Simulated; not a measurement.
A plane-wave DFT run (scalar-relativistic PAW potentials unless the input names others): input and command.

```yaml
crystal:
  lattice:
    - [0.0, 4.9409410703, 4.9409410703]
    - [4.9409410703, 0.0, 4.9409410703]
    - [4.9409410703, 4.9409410703, 0.0]
  atoms:
    - { symbol: Li, position: [0.0, 0.0, 0.0] }
    - { symbol: Li, position: [0.25, 0.25, 0.25] }
    - { symbol: P, position: [0.125, 0.125, 0.125] }
    - { symbol: P, position: [0.625, 0.125, 0.125] }
    - { symbol: P, position: [0.125, 0.125, 0.625] }
    - { symbol: P, position: [0.125, 0.625, 0.125] }
basis:
  ecutwfc: 420
kpoints:
  mp_grid: { grid: [8, 8, 8] }
hamiltonian:
  xc: pbe
scf:
  occupations: { method: gaussian, width: 0.1 }
  mixing: { preconditioner: kerker }
output:
  forces: true
  eigenvalues: true
  stress: true
```

```bash
dft run input.yaml --threads 1 --pin off --max-ram 2560MiB --backend cpu --events-out ev --progress --plain --runs-dir out
```

Abridged log:
```
Basis set: ecut = 420 eV, 4693 PW (Γ), exchange–correlation on 96×96×96 points (8 copies of the dense FFT grid, shifted against one another)
Bands: 19, of which v1, the nominal top of the filled ones, is band 13 counted from 1 (12 counted from 0)
Symmetry: 48 space group operations
k-points: 29 of 512
SCF iter   1: F=—  HF=-3422.529898 eV  |F-HF|=—  |Δ(HF+E_count)|=         —  Δρ=3.61e-3  dr2=4.91e-2  ethr=1.77e-3  ⟨swp⟩=9.3  Hψ=3606  notcnv=0
SCF iter   2: F=—  HF=-3422.525748 eV  |F-HF|=—  |Δ(HF+E_count)|=   4.15e-3  Δρ=1.57e-3  dr2=1.43e-2  ethr=1.89e-4  ⟨swp⟩=2.4  Hψ=1070  notcnv=0  defer=13
SCF iter   3: F=—  HF=-3422.527372 eV  |F-HF|=—  |Δ(HF+E_count)|=   1.62e-3  Δρ=4.15e-4  dr2=2.15e-3  ethr=5.49e-5  ⟨swp⟩=2.4  Hψ=906  notcnv=0  defer=13
SCF iter   4: F=—  HF=-3422.531336 eV  |F-HF|=—  |Δ(HF+E_count)|=   3.96e-3  Δρ=1.87e-4  dr2=2.18e-4  ethr=8.28e-6  ⟨swp⟩=2.1  Hψ=819  notcnv=0  defer=13
SCF iter   5: F=—  HF=-3422.531044 eV  |F-HF|=—  |Δ(HF+E_count)|=   2.92e-4  Δρ=6.18e-5  dr2=9.01e-6  ethr=8.39e-7  ⟨swp⟩=2.2  Hψ=793  notcnv=0  defer=13
SCF iter   6: F=—  HF=-3422.531043 eV  |F-HF|=—  |Δ(HF+E_count)|=   4.52e-7  Δρ=1.10e-5  dr2=3.44e-7  ethr=3.47e-8  ⟨swp⟩=2.8  Hψ=953  notcnv=0  defer=13
SCF iter   7: F=-3422.531043 eV  HF=-3422.531043 eV  |F-HF|=1.05e-8  |Δ(HF+E_count)|=   5.97e-9  Δρ=2.07e-6  dr2=1.89e-8  ethr=3.85e-10  ⟨swp⟩=11.1  Hψ=3024  notcnv=0
SCF 1 converged in 7 iterations: F = -3422.531043 eV  dr2 = 1.89e-8
SCF converged after 7 iterations
Free energy (F): -3422.531043 eV
Harris-Foulkes:  -3422.531043 eV  (|F-HF|=1.05e-8)
Internal energy: -3422.501162 eV  (E = F + TS)
E sigma→0 (E₀):  -3422.516103 eV
Entropy (-TS):   -0.029881 eV (-4.980 meV/atom)
Fermi energy:    -1.186665 eV
--- Forces (eV/Å), atoms counted from 1 ---
  atom   1  Li     0.00000000     0.00000000     0.00000000
  atom   2  Li     0.00000000     0.00000000     0.00000000
  atom   3  P      0.00000000     0.00000000     0.00000000
  atom   4  P      0.00000000     0.00000000     0.00000000
  atom   5  P      0.00000000     0.00000000     0.00000000
  atom   6  P      0.00000000     0.00000000     0.00000000
--- Stress (GPa, compression-positive) ---
        0.009160       0.000000       0.000000
        0.000000       0.009160       0.000000
        0.000000       0.000000       0.009160
  P = ⅓ Tr σ = 0.0092 GPa (0.092 kbar)
```

Apart from outputs, empty bands and the relaxation, which only the reference makes, the input differs from a reference run on usual settings in scf.mixing.preconditioner: not typed → "kerker". The reference, at the same geometry, ended its own course with pressure 0.01 GPa, largest force 0.000 eV/Å, no gap on the mesh. This run converged in 7 SCF iterations with an energy at zero smearing within 0.01 meV/atom of the reference's, pressure 0.01 GPa, largest force 0.000 eV/Å, no gap on the mesh.

It took 7.8 s on 1 thread of Arm Neoverse V1 (shared host), peak memory 0.45 GiB.